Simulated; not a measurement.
All cells: G0W0@PBE, plasmon-pole screening, hard PAW set made for 700 eV; response cutoff 200 eV, empty bands to 200 eV, primitive cells on a 4×4×4 mesh, the pole fitted at a frequency of each cell's own, no spin-orbit coupling. Band edges are those of the mesh. The mesh is coarse, the sums aren't at the basis limit and many cells are compressed or hypothetical, so the values aren't those of the ambient crystals.

Question: Which cell has the G0W0 gap between the Kohn-Sham band edges equal to 5.25 eV?
A.
```xyz
2
Lattice="0.0000 2.8564 2.8564 2.8564 0.0000 2.8564 2.8564 2.8564 0.0000" Properties=species:S:1:pos:R:3 pbc="T T T"
Ca    0.0000    0.0000    0.0000
Se    2.8564    2.8564    2.8564
```
B.
```
C
1.0
     0.00000    1.78350    1.78350
     1.78350    0.00000    1.78350
     1.78350    1.78350    0.00000
C
2
Direct
  0.00000 0.00000 0.00000
  0.25000 0.25000 0.25000
```
C.
```cif
data_structure
_symmetry_space_group_name_H-M 'P 1'
_symmetry_Int_Tables_number 1
_cell_length_a 2.8468
_cell_length_b 2.8468
_cell_length_c 2.8468
_cell_angle_alpha 60.000
_cell_angle_beta 60.000
_cell_angle_gamma 60.000
_cell_volume 16.31
loop_
_atom_site_label
_atom_site_type_symbol
_atom_site_fract_x
_atom_site_fract_y
_atom_site_fract_z
_atom_site_occupancy
Li1 Li 0.00000 0.00000 0.00000 1
F1 F 0.50000 0.50000 0.50000 1
```
D.
```
CELL_PARAMETERS angstrom
0.00000 2.93000 2.93000
2.93000 0.00000 2.93000
2.93000 2.93000 0.00000
ATOMIC_POSITIONS crystal
Bi 0.00000 0.00000 0.00000
F 0.25000 0.25000 0.25000
F 0.50000 0.50000 0.50000
F 0.75000 0.75000 0.75000
```
E.
```xyz
2
Lattice="0.0000 2.4816 2.4816 2.4816 0.0000 2.4816 2.4816 2.4816 0.0000" Properties=species:S:1:pos:R:3 pbc="T T T"
Na    0.0000    0.0000    0.0000
Cl    2.4816    2.4816    2.4816
```

Answer: D. The others: NaCl 9.84 eV, LiF 13.40 eV, CaSe 3.24 eV, carbon 5.82 eV.

Model cells at fixed atoms, which needn't be the relaxed known crystals.
